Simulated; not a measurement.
# Relaxing an invented Al₂GaN₃ structure

Computed with an electronic-structure code, DFT PBE, scalar-relativistic, plane waves, PAW. Cutoff 420 eV, Gaussian smearing, Γ-centred meshes. Cell and atoms relax first on a coarse mesh, the cell is then made exact in the group found at 0.06 to 0.08 Å, and last on a converged mesh; the steps can't lower the symmetry of their start. No spin polarisation.

The guess for Al₂GaN₃ was proposed by analogy with related compounds (P6_3mc, No. 186). Its size is a guess.

```cif
data_structure
_symmetry_space_group_name_H-M 'P 1'
_symmetry_Int_Tables_number 1
_cell_length_a 3.2068
_cell_length_b 3.2068
_cell_length_c 15.5220
_cell_angle_alpha 90.000
_cell_angle_beta 90.000
_cell_angle_gamma 120.000
_cell_volume 138.24
loop_
_atom_site_label
_atom_site_type_symbol
_atom_site_fract_x
_atom_site_fract_y
_atom_site_fract_z
_atom_site_occupancy
Al1 Al 0.66667 0.33333 0.16667 1
Al2 Al 0.66667 0.33333 0.83333 1
Al3 Al 0.33333 0.66667 0.66667 1
Al4 Al 0.33333 0.66667 0.33333 1
Ga1 Ga 0.33333 0.66667 0.00000 1
Ga2 Ga 0.66667 0.33333 0.50000 1
N1 N 0.33333 0.66667 0.12700 1
N2 N 0.33333 0.66667 0.79370 1
N3 N 0.66667 0.33333 0.96030 1
N4 N 0.66667 0.33333 0.62700 1
N5 N 0.66667 0.33333 0.29370 1
N6 N 0.33333 0.66667 0.46030 1
```

Formation energies are uncorrected and refer to the elements' standard structures at the same level (N₂ as a molecule).

**Question.** What does it relax into?

**Answer.** The symmetry stays P6_3mc (No. 186). The volume per atom shrinks by 4.4 %, from 11.5 to 11.0 Å³. The shortest distance goes from 1.95 Å (Al–N and Ga–N) to 1.91 Å (Al–N). Conventional cell: a = 3.158 Å, c = 15.307 Å. Al on its first site is surrounded by 4 N at 1.91 Å; Al on its second site is surrounded by 4 N at 1.91–1.92 Å; Ga has 4 N at 1.94–1.99 Å; N on its first site is surrounded by 3 Al at 1.91 Å and 1 Ga at 1.99 Å; N on its second site has 4 Al at 1.91–1.92 Å; 1 more site not described.

```
Al Ga N
1.0
     3.15813    0.00000    0.00000
    -1.57906    2.73502    0.00000
     0.00000    0.00000   15.30654
Al Ga N
4 2 6
Cartesian
  1.5791 0.9117 2.5774
  1.5791 0.9117 12.7313
  0.0000 1.8233 10.2306
  0.0000 1.8233 5.0780
  0.0000 1.8233 0.0101
  1.5791 0.9117 7.6634
  0.0000 1.8233 1.9961
  0.0000 1.8233 12.1419
  1.5791 0.9117 14.6413
  1.5791 0.9117 9.6494
  1.5791 0.9117 4.4886
  0.0000 1.8233 6.9881
```

**Question.** How does it come out in energy, and is it a metal?

**Answer.** The energy over the elements is −1.052 eV/atom. The gap on the 12×12×2 mesh of the 12-atom cell is 3.02 eV.

A negative formation energy is needed for stability but isn't enough: competing phases decide.

The last run used Gaussian smearing of 0.02 eV. Kohn–Sham gaps at this level usually fall short of measured ones. Symmetry constrained the relaxation, so the result can be a saddle point.

Of two of the runs behind this (PBE cell relaxation; inputs of 12 atoms), the shorter needed 21 s of wall time and the longer 2.9 min, on one thread of Arm Neoverse N1. Launch command: `dft run input.yaml --threads 1 --pin off --max-ram 2560MiB --backend cpu --events-out ev --progress --plain --runs-dir out`. The hosts were shared with other jobs. The program was a development build.
